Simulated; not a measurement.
Computed with DFT PBE, scalar-relativistic, plane waves, PAW. All cells share a 420 eV cutoff and Γ-centred k meshes spaced at most about 0.3 Å⁻¹ (about 0.25 or finer for metals, 2π included). No spin polarisation.

Temperature and zero-point effects are left out.

Two relaxed structures of BC₇:

1. Space group R3m (No. 160), trigonal, a = 5.040 Å, c = 12.976 Å. Around B lie 3 C at 1.50 Å; C on a site of symmetry m is surrounded by 3 C at 1.43–1.47 Å; C on a second site of symmetry m has 2 C at 1.43 Å and 1 B at 1.50 Å; C on a site of symmetry 3m has 3 C at 1.47 Å.

2. Space group P-6m2 (No. 187), hexagonal, a = 5.041 Å, c = 3.814 Å. B has 3 C at 1.50 Å; C on a site of symmetry mm2 is surrounded by 3 C at 1.42–1.47 Å; C on a second site of symmetry mm2 has 2 C at 1.42 Å and 1 B at 1.50 Å; around C on a site of symmetry -6m2 lie 3 C at 1.47 Å.

**Question.** Which would you expect to be lower, and how large is the difference?

**Answer.** They are level within the accuracy (under 1 meV/atom apart). Cell 1 has space group R3m (No. 160), 11.9 Å³/atom and no gap on its mesh; cell 2 has space group P-6m2 (No. 187), 10.5 Å³/atom and no gap. Cell 1 and cell 2 both hold C–C nets. Even the lower one lies +0.16 eV/atom against the reference forms of the elements (uncorrected), so neither is stable at this level. Both come from invented guesses. The lowest form computed isn't among them: it has space group P6/mmm (No. 191), 11.9 Å³/atom and lies 31 meV/atom below the best shown.

The k mesh leaves some 4 meV/atom of noise in the energy of each metallic cell. No dispersion correction is applied, so the spacing and binding between layers, chains or molecules are poorly described (R3m, P-6m2), and this can change margins and order among such cells. In R3m, P-6m2 an odd number of electrons in the primitive cell allows no gap without spin; a larger cell or a magnetic state could open one. Cells relaxed within their symmetry can be saddle points. Some candidate types were left out of the draw beforehand, so a known form may be missing.
